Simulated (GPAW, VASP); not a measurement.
Given: the input of a run of VASP 6.6.1 on PtS. The cell comes from a database or a generator and needn't be the stable form of this composition.

The input INCAR:

```
SYSTEM = PtS
  PREC = Accurate
  ENCUT = 520
  EDIFF = 1E-7
  ISMEAR = 0
  SIGMA = 0.05
  LREAL = .FALSE.
  LASPH = .TRUE.
  NELM = 100
  ALGO = Normal
  ISIF = 2
  LWAVE = .FALSE.
  LCHARG = .FALSE.
  ISPIN = 2
  MAGMOM = 0.5 0
  LORBIT = 11
  LMAXMIX = 4
  GGA = CA
  NBANDS = 19
```

File KPOINTS:

```
Automatic mesh
0
G
  6 6 6
  0 0 0
```

The input POSCAR:

```
PtS
1.0
    0.0000000000      2.8954083300      2.8954083300
    2.8954083300      0.0000000000      2.8954083300
    2.8954083300      2.8954083300      0.0000000000
Pt S
1 1
Direct
    0.0000000000      0.0000000000      0.0000000000
    0.2500000000      0.2500000000      0.2500000000
```

Potentials or basis: VASP PAW LDA potentials, release 64 (Pt, S).

Launch:

```sh
$ cat potpaw_LDA.64/Pt/POTCAR potpaw_LDA.64/S/POTCAR > POTCAR
$ mpirun -np 1 vasp_std > vasp.out
```

Problem. Set up the same calculation for GPAW 26.7.0 (ASE script). Potentials or basis there: the program's PAW data sets (release 1.2.1) made for this functional, cutoff 600 eV.

Solution. As run (cutoffs and basis follow the program's own potentials, and thresholds, step limits or extra output files can differ):

File run.py:

```python
from ase.dft.bandgap import bandgap
from ase.io import read, write
from ase.units import GPa
from gpaw import GPAW, PW

atoms = read('POSCAR')
atoms.set_initial_magnetic_moments([0.5, 0.0])

calc = GPAW(mode=PW(600),
            xc='LDA',
            kpts={'size': (6, 6, 6), 'gamma': True},
            occupations={'name': 'methfessel-paxton', 'order': 0, 'width': 0.05},
            nbands=22,
            convergence={'density': 1e-05, 'energy': 1e-05},
            maxiter=150,
            txt='gpaw.txt')
atoms.calc = calc
energy = atoms.get_potential_energy()
forces = atoms.get_forces()
stress = atoms.get_stress()
calc.write('gs.gpw')
write('result.traj', atoms)
print(f'Energy: {energy:.6f} eV')
print('Forces (eV/A):')
print(forces.round(4))
print('Stress (GPa):', (stress / GPa).round(3))
print('Moments:', calc.get_magnetic_moments().round(3))
print('Fermi level:', round(calc.get_fermi_level(), 4), 'eV')
print(f'Gap: {bandgap(calc)[0]:.4f} eV, direct: {bandgap(calc, direct=True)[0]:.4f} eV')
```

POSCAR

```
PtS
1.0
    0.0000000000      2.8954083300      2.8954083300
    2.8954083300      0.0000000000      2.8954083300
    2.8954083300      2.8954083300      0.0000000000
Pt S
1 1
Direct
    0.0000000000      0.0000000000      0.0000000000
    0.2500000000      0.2500000000      0.2500000000
```

Potentials or basis: the program's PAW data sets (release 1.2.1) made for this functional, pw.

Launch:

```bash
$ OMP_NUM_THREADS=1 python run.py
```

Both were run:

|  | VASP | GPAW |
| --- | --- | --- |
| Pressure | -19.4 GPa | -19.4 GPa |
| Net moment | 0.00 μB per cell | 0.00 μB per cell |

The potentials hold 16 and 22 valence electrons a cell.

The two programs' LDA may be different fits to the electron gas.

The magnetic state is the one that the start led to; the real crystal's order can differ.

The cell lies far from this level's equilibrium.

Pressure is positive in compression.

Wall times: LDA single point in GPAW, 21 s on one thread of Arm Neoverse V2. The times give a sense of scale, and aren't a controlled comparison. The hosts were shared with other jobs.
